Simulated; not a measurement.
All numbers below come from DFT PBE, scalar-relativistic, plane waves, PAW. The screen uses 420 eV, coarse Γ-centred meshes (up to 0.6 Å⁻¹ on the start cell), Gaussian smearing of 0.15 eV, tolerances of 0.08 eV/Å and 0.8 GPa and 16 steps at most, with the symmetry of each start kept. Magnetic atoms start with parallel moments. Energies are free energies per atom, good to about 0.1 eV/atom between metallic cells, end volumes are rough, and groups of ends are read at 0.1 Å.

Two unrelaxed guesses for MoBr3:

A.

```
Mo Br
1.0
     7.00561    0.00000    0.00000
    -3.50280    6.06703    0.00000
     0.00000    0.00000    5.94164
Mo Br
2 6
Direct
  0.00000 0.00000 0.00000
  0.00000 0.00000 0.50000
  0.31345 0.00000 0.25000
  0.68655 0.00000 0.75000
  0.00000 0.31345 0.25000
  0.31345 0.31345 0.75000
  0.00000 0.68655 0.75000
  0.68655 0.68655 0.25000
```

B.

```
Mo Br
1.0
     6.62353    0.00000    0.00000
    -3.31177    5.73615    0.00000
     0.00000    0.00000    7.05224
Mo Br
2 6
Direct
  0.33333 0.66667 0.25000
  0.66667 0.33333 0.75000
  0.04715 0.36314 0.25000
  0.68401 0.04715 0.75000
  0.63686 0.68401 0.25000
  0.95285 0.63686 0.75000
  0.31599 0.95285 0.25000
  0.36314 0.31599 0.75000
```

Question: Compare their energies before and after the relaxation.

Answer: As given, A is lower by 2.38 eV/atom. Relaxed, A is lower by 0.46 eV/atom, so the order holds. A goes from P6_3/mcm at 31.6 Å³/atom to P6_3/mcm at 34.3 Å³/atom and gains 0.04 eV/atom. B goes from P6_3/m at 33.5 Å³/atom to P6_3/m at 42.9 Å³/atom and gains 1.97 eV/atom. The closest pair in A goes from Mo–Br at 2.65 Å to Mo–Br at 2.60 Å. The closest pair in B goes from Mo–Br at 1.96 Å to Mo–Br at 2.40 Å. At the end: counting Br atoms around Mo (those within 1.25 times the shortest such distance or 1.15 times the sum of covalent radii), A has Mo 6 and B has Mo 3.

No dispersion correction is applied, so the spacing and binding between layers, chains or molecules are poorly described (P6_3/mcm, P6_3/m), and this can change margins and order among such cells. Other magnetic orders may lie lower.

Time and hardware: of two of the runs behind this (PBE cell relaxation; inputs of 8 atoms), the shorter took 9.3 s of wall time and the longer 14 s, on one thread of AMD EPYC 9R45 (Zen 5). Launch command: `dft run input.yaml --threads 1 --pin off --max-ram 2560MiB --backend cpu --events-out ev --progress --plain --runs-dir out`. The hosts were shared with other jobs. The program was a development build.
